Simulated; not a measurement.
Trial structure of Al3Cu2, not yet relaxed:

```
Al Cu
1.0
     3.97381    0.00000    0.00000
     0.00000    3.97381    0.00000
     0.00000    0.00000    5.61077
Al Cu
3 2
Direct
  0.50000 0.50000 0.79551
  0.50000 0.50000 0.20449
  0.50000 0.50000 0.50000
  0.00000 0.50000 0.00000
  0.50000 0.00000 0.00000
```

The calculation used DFT PBE, scalar-relativistic, plane waves, PAW. Plane waves to 420 eV, a k mesh through Γ of 4×4×4 on the computed 5-atom cell and Gaussian smearing (0.10 eV); no spin polarisation.

The zero of energy is the elements' standard structures at the same level; no fitted shifts are applied.

Task: What does a single point on this coarse mesh give?

Result: The pressure is 58.4 GPa (the mean over three directions, positive in compression), the largest force is 19.14 eV/Å, and the energy is +3.48 eV/atom against the elements. The shortest distance is 1.66 Å, so close that the PAW spheres overlap strongly and these values are rough.

Task: Is it a good guess?

Result: A poor one: relaxing gains about 3.1 eV/atom (the start's value is from the coarse mesh, so the gain is rough) in 33 ionic steps and ends at +0.34 eV/atom on the finer mesh. The symmetry stays P4/mmm (No. 123). The volume per atom grows by 11.3 %, from 17.7 to 19.7 Å³. The shortest distance goes from 1.66 Å (Al–Al) to 2.35 Å (Cu–Cu). The ratio c/a of the conventional cell changes by a factor of 1.91. Conventional cell: a = 3.317 Å, c = 8.961 Å. Al on a site of symmetry 4mm has 1 Al at 2.55 Å and 4 Cu at 2.55 Å; Al on a site of symmetry 4/mmm has 2 Al at 2.55 Å; Cu is surrounded by 4 Cu at 2.35 Å and 4 Al at 2.55 Å.

The last run used a 12×12×4 mesh (in the run's order of axes) for its 5-atom cell and Gaussian smearing of 0.10 eV. The relaxation can't lower the symmetry of the start, and the grade says only how near the guess is to its own end. Symmetry constrained the relaxation, so the result can be a saddle point. Another cell of Al3Cu2 relaxed alike, in P-3m1, lies 0.50 eV/atom lower, so this cell isn't the stable form at this level.

Wall time of the runs with 5 atoms in the input, where recorded: PBE single point, 2.8 s; PBE cell relaxation (4 runs), 9.1 to 82 s each. They ran on one thread of Arm Neoverse V2. Launch command: `dft run input.yaml --threads 1 --pin off --max-ram 2560MiB --backend cpu --events-out ev --progress --plain --runs-dir out`. This isn't a like-for-like benchmark. The hosts were shared, so the times are rough. The program was a development build.
